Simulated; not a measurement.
## Computed properties of CaI2 (1T monolayer)

All numbers come from an electronic-structure code. Values at 0 K without nuclear motion; no magnetic order is allowed, and the phase may be a hypothetical one.

The cell is CaI2 (1T monolayer); cell and atoms were relaxed with r2SCAN. The sheet's in-plane cell has a = 4.518 Å, b = 4.518 Å (γ = 120.0°), and its outermost atoms lie 3.52 Å apart along the normal. Around Ca lie 6 I at 3.15 Å; around I lie 3 Ca at 3.15 Å.

```
CELL_PARAMETERS angstrom
4.51781 0.00000 0.00000
-2.25891 3.91254 0.00000
0.00000 0.00000 31.21016
ATOMIC_POSITIONS crystal
Ca 0.00000 0.00000 0.28837
I 0.33333 0.66667 0.34482
I 0.66667 0.33333 0.23191
```
Two periodic directions, a and b.

Relaxed lattice by functional, symmetry kept:
```csv
functional,k mesh,a (Å),thickness (Å)
PBE,6×6×1,4.546,3.52
r2SCAN,6×6×1,4.518,3.52
PBEsol,6×6×1,4.431,3.52
LDA,6×6×1,4.348,3.50
HSE06,6×6×1,4.536,3.50
```

On this one geometry the levels give:

| level | k mesh | gap (eV) | kind | edges | least direct gap (eV) |
| --- | --- | --- | --- | --- | --- |
| LDA | 6×6×1 | 3.74 | indirect | Γ → M | 4.26 |
| PBE | 6×6×1 | 3.90 | indirect | Γ → M | 4.42 |
| PBE+SOC | 6×6×1 | 3.56 | indirect | Γ → M | 4.16 |
| r2SCAN | 6×6×1 | 4.41 | indirect | Γ → M | 4.93 |
| HSE06 | 6×6×1 | 5.05 | indirect | Γ → M | 5.61 |
| HSE06+SOC | 6×6×1 | 4.68 | indirect | Γ → M | 5.26 |
| PBE0 | 6×6×1 | 5.77 | indirect | Γ → M | 6.32 |
| r2SCAN0 | 6×6×1 | 6.08 | indirect | Γ → M | 6.66 |

PBE: smearing of 0.02 eV; the others have fixed occupations.
Wave cutoffs: 420 eV, 500 eV (r2SCAN, r2SCAN0). Set aside, since their points miss a band edge that the other levels read or their mesh is too coarse: Hartree-Fock.

With HSE06 the valence top lies at Γ and the conduction bottom at M, 5.05 eV higher; the smallest vertical gap, at Γ–M (0.67 of the way from Γ), is 5.61 eV. Spin-orbit coupling changes the PBE gap by -0.34 eV, to 3.56 eV. Spin-orbit coupling changes the HSE06 gap by -0.37 eV, to 4.68 eV.

r2SCAN covers 44 % of the step from PBE to HSE06. For gaps to 0.1 eV, spin-orbit coupling (up to 0.37 eV here) has to be included. Among these functionals the gap stays indirect.

Only the levels marked +SOC include spin-orbit coupling.

Cost: 13 timed runs behind this (inputs of 3 atoms) needed 4.3 s to 3 min of wall time each (median 19 s), on 2 threads of AMD EPYC 7R13 (Zen 3), plus one NVIDIA H100 GPU for 10 of the runs. Of these: LDA single point, 4.3 s on 2 threads; PBEsol relaxation, 12 s on one NVIDIA H100 GPU, with 2 threads; LDA relaxation, 18 s on one NVIDIA H100 GPU, with 2 threads; PBE relaxation, 20 s on one NVIDIA H100 GPU, with 2 threads; HSE06 single point, 50 s on one NVIDIA H100 GPU, with 2 threads; HSE06 relaxation, 3 min on one NVIDIA H100 GPU, with 2 threads. Each time covers all that its run computed. The hosts were shared, so the times are rough. The program was a development build.
